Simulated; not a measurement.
# Migration: Mg started in the widest void in zincblende AlN, 65 atoms, charge +2

Computed with DFT, PBEsol, PAW, plane waves.

Command:

```sh
dft run in.yaml --threads 8 --pin off --max-ram 118750MiB --runs-dir r --events-out ev --progress --plain --backend cuda --devices 0, --max-vram 170GiB
```

The input less its lattice and atoms:

```yaml
crystal:
  symmetry: { detect: false }
kpoints:
  mp_grid: { grid: [1, 1, 1], shift: [0.25, 0.25, 0.25] }
hamiltonian:
  xc: pbesol
total_charge: 2
scf:
  occupations: { method: fermi_dirac, width: 0.01 }
neb:
  images: 5
  f_tol: 0.06
  max_iterations: 90
  relax_end_points: true
```

First end, relaxed:

```xyz
65
Lattice="8.7554 0.0000 0.0000 0.0000 8.7554 0.0000 0.0000 0.0000 8.7554" Properties=species:S:1:pos:R:3 pbc="T T T"
Al    8.7495    8.7515    0.0004
Al    8.7159    8.7179    4.3811
Al    8.7154    4.3769    8.7218
Al    0.0011    4.3855    4.3896
Al    4.3749    8.7173    8.7214
Al    4.3833    0.0033    4.3897
Al    4.3831    4.3850    0.0078
Al    4.5486    4.5519    4.5579
Al    2.1768    2.1787    0.0066
Al    2.0133    2.0165    4.5486
Al    2.1847    6.6020    8.7222
Al    2.1779    6.5618    4.3894
Al    6.6002    2.1867    8.7219
Al    6.5598    2.1802    4.3893
Al    6.5658    6.5677    0.0016
Al    6.6014    6.6035    4.3822
Al    2.1766    0.0023    2.1829
Al    2.1845    8.7182    6.6059
Al    2.0115    4.5446    2.0197
Al    2.1777    4.3853    6.5661
Al    6.6001    8.7174    2.1912
Al    6.5659    8.7527    6.5718
Al    6.5591    4.3848    2.1845
Al    6.6015    4.3777    6.6079
Al    0.0002    2.1786    2.1828
Al    8.7163    2.1867    6.6060
Al    8.7158    6.6019    2.1912
Al    8.7507    6.5679    6.5720
Al    4.5432    2.0129    2.0192
Al    4.3832    2.1799    6.5659
Al    4.3828    6.5614    2.1844
Al    4.3758    6.6037    6.6079
N     1.0919    1.0938    1.0975
N     0.9991    1.0008    5.5693
N     0.9985    5.5662    1.0039
N     1.0929    5.4734    5.4771
N     5.5649    0.9998    1.0036
N     5.4715    1.0948    5.4771
N     5.4714    5.4732    1.0987
N     5.5687    5.5704    5.5742
N     3.2817    3.2832    1.1625
N     3.2818    3.2839    5.4126
N     3.2823    7.6619    1.1041
N     3.2826    7.6617    5.4711
N     7.6599    3.2842    1.1041
N     7.6601    3.2844    5.4711
N     7.6596    7.6611    1.0896
N     7.6605    7.6622    5.4859
N     3.2819    1.1589    3.2872
N     3.2824    1.1004    7.6654
N     3.2816    5.4090    3.2876
N     3.2826    5.4674    7.6655
N     7.6599    1.1004    3.2880
N     7.6596    1.0858    7.6647
N     7.6601    5.4674    3.2881
N     7.6603    5.4824    7.6659
N     1.1571    3.2837    3.2871
N     1.0986    3.2842    7.6655
N     1.0986    7.6617    3.2880
N     1.0840    7.6614    7.6648
N     5.4074    3.2834    3.2876
N     5.4655    3.2844    7.6654
N     5.4655    7.6619    3.2882
N     5.4807    7.6620    7.6658
Mg    3.2858    3.2863    3.2880
```

The last end differs by the jump below and was relaxed too.

Atom 65 (Mg) jumps. The converged band:

| image | path length (Å) | energy (eV) | x of the mover (Å) | y (Å) | z (Å) |
| --- | --- | --- | --- | --- | --- |
| 0 | 0.00 | 0.000 | 3.286 | 3.286 | 3.288 |
| 1 | 0.34 | 0.220 | 3.417 | 3.419 | 3.157 |
| 2 | 0.68 | 0.700 | 3.580 | 3.582 | 2.993 |
| 3 | 1.02 | 0.962 | 3.761 | 3.762 | 2.812 |
| 4 | 1.46 | 0.393 | 3.998 | 4.000 | 2.573 |
| 5 | 1.89 | -0.762 | 4.220 | 4.222 | 2.350 |
| 6 | 2.33 | -1.205 | 4.376 | 4.378 | 2.193 |

Highest image (3):

```
Al N Mg
1.0
     8.75544    0.00000    0.00000
     0.00000    8.75544    0.00000
     0.00000    0.00000    8.75544
Al N Mg
32 32 1
Direct
  0.99915 0.99937 0.99824
  0.00071 0.00093 0.50065
  0.99457 0.49987 0.99398
  0.99837 0.50135 0.50326
  0.49967 0.99479 0.99398
  0.50113 0.99858 0.50326
  0.49940 0.49962 0.99677
  0.51365 0.51391 0.54207
  0.24589 0.24611 0.99729
  0.24763 0.24785 0.50227
  0.24919 0.75484 0.99538
  0.24614 0.75278 0.50396
  0.75463 0.24941 0.99538
  0.75255 0.24636 0.50395
  0.74856 0.74878 0.00156
  0.75483 0.75505 0.50082
  0.24666 0.99841 0.24878
  0.24930 0.00085 0.74934
  0.20824 0.51268 0.23633
  0.24687 0.50139 0.75164
  0.75586 0.99491 0.25031
  0.75175 0.99955 0.75071
  0.75350 0.49972 0.25064
  0.75606 0.49997 0.75562
  0.99820 0.24687 0.24878
  0.00063 0.24951 0.74934
  0.99470 0.75608 0.25031
  0.99933 0.75197 0.75071
  0.51246 0.20844 0.23632
  0.50117 0.24709 0.75162
  0.49952 0.75371 0.25064
  0.49976 0.75628 0.75563
  0.12355 0.12376 0.12505
  0.12609 0.12631 0.62429
  0.11129 0.63756 0.11276
  0.12369 0.62537 0.62670
  0.63734 0.11151 0.11275
  0.62517 0.12391 0.62670
  0.62132 0.62153 0.12909
  0.63793 0.63815 0.63951
  0.37095 0.37116 0.12189
  0.37626 0.37647 0.62483
  0.37468 0.87604 0.12470
  0.37507 0.87531 0.62616
  0.87583 0.37490 0.12470
  0.87509 0.37529 0.62616
  0.87443 0.87463 0.12318
  0.87772 0.87793 0.62537
  0.37596 0.12545 0.37418
  0.37506 0.12454 0.87517
  0.37146 0.62891 0.37922
  0.37468 0.62576 0.87469
  0.87509 0.12455 0.37538
  0.87757 0.12521 0.87275
  0.87584 0.62580 0.37583
  0.87452 0.62761 0.87595
  0.12524 0.37617 0.37418
  0.12432 0.37526 0.87517
  0.12435 0.87530 0.37538
  0.12501 0.87779 0.87275
  0.62872 0.37167 0.37920
  0.62554 0.37490 0.87469
  0.62559 0.87606 0.37583
  0.62739 0.87474 0.87595
  0.42952 0.42971 0.32117
```

What are the barriers forward and back?

0.962 eV forward and 2.168 eV back, at the single k point (¼, ¼, ¼) without its symmetry partners and without charge corrections. The two differ because the ends are different sites or relaxed into different distortions; from the lower end the barrier is the larger one. The one k point singles out an axis, so the ends can be distorted along it and jumps that symmetry makes equal can differ. The highest image climbed; that it is a first-order saddle isn't proved.

Time: 16 s of wall time on one NVIDIA GB200 with 8 processor threads, on a host shared with other runs; peak host memory 2 GiB.
